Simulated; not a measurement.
Here is an unrelaxed guess for Hf3ZrSe8.

```yaml
crystal:
  lattice:
    - [6.14139, -3.76695, 0.00000]
    - [6.14139, 3.76695, 0.00000]
    - [0.00000, 0.00000, 6.52456]
  atoms:
    - { symbol: Zr, position: [0.00000, 0.00000, 0.00000] }
    - { symbol: Hf, position: [0.50000, 0.50000, 0.00000] }
    - { symbol: Hf, position: [0.75000, 0.25000, 0.50000] }
    - { symbol: Hf, position: [0.25000, 0.75000, 0.50000] }
    - { symbol: Se, position: [0.12500, 0.12500, 0.33333] }
    - { symbol: Se, position: [0.62500, 0.62500, 0.33333] }
    - { symbol: Se, position: [0.87500, 0.37500, 0.83333] }
    - { symbol: Se, position: [0.37500, 0.87500, 0.83333] }
    - { symbol: Se, position: [0.12500, 0.62500, 0.16667] }
    - { symbol: Se, position: [0.62500, 0.12500, 0.16667] }
    - { symbol: Se, position: [0.87500, 0.87500, 0.66667] }
    - { symbol: Se, position: [0.37500, 0.37500, 0.66667] }
```

Theory: DFT PBE, scalar-relativistic, plane waves, PAW. Settings: cutoff 420 eV, Γ-centred mesh 4×4×4 on the computed 12-atom cell, Gaussian smearing of 0.10 eV; no spin polarisation.

Formation energies are uncorrected and refer to the elements' standard structures at the same level.

Q: What does a single point on this coarse mesh give?

A: The pressure is 3.0 GPa (the mean over three directions, positive in compression), the largest force is 0.45 eV/Å, and the energy is −1.33 eV/atom against the elements. The shortest distance is 2.66 Å.

Q: Is it a good guess?

A: A fair one: relaxing gains under 0.03 eV/atom in 14 ionic steps and ends at −1.346 eV/atom on the finer mesh. The symmetry stays C2/m (No. 12). The volume per atom grows by 14.8 %, from 25.2 to 28.9 Å³. The shortest distance goes from 2.66 Å (Hf–Se and Zr–Se) to 2.69 Å (Hf–Se). Conventional cell: a = 14.016 Å, b = 7.559 Å, c = 6.545 Å, β = 90.1°. Zr is surrounded by 6 Se at 2.70–2.71 Å and 6 Hf at 3.78 Å; Hf on a site of symmetry 2/m has 6 Se at 2.69 Å, 4 Hf at 3.78 Å and 2 Zr at 3.78 Å; Se on a site of symmetry m has 2 Hf at 2.69 Å and 1 Zr at 2.71 Å; 3 more sites not described.

The last run used a 6×6×6 mesh for its 12-atom cell and Gaussian smearing of 0.02 eV. No dispersion correction is applied, so the spacing and binding between layers, chains or molecules are poorly described. These runs have no spin–orbit coupling, which can matter for Hf. The reference form of Se is held partly by dispersion forces, which this level lacks. The relaxation can't lower the symmetry of the start, and the grade says only how near the guess is to its own end. A later test with randomly moved atoms ended 1 meV/atom lower on a coarse mesh, in P1 at a loose tolerance, which is no clear verdict on its stability.

Wall times with 12 atoms in the input, where recorded: PBE single point, 32 s; PBE cell relaxation (2 runs), 4.6 to 12 min each. They ran on 4 threads of Intel Xeon at 2.5 GHz (Skylake/Cascade Lake). Launch command: `dft run input.yaml --threads 4 --pin off --max-ram 8192MiB --backend cpu --events-out ev --progress --plain --runs-dir out`. The times give a sense of scale, and aren't a controlled comparison. The hosts were shared with other jobs. The program was a development build.
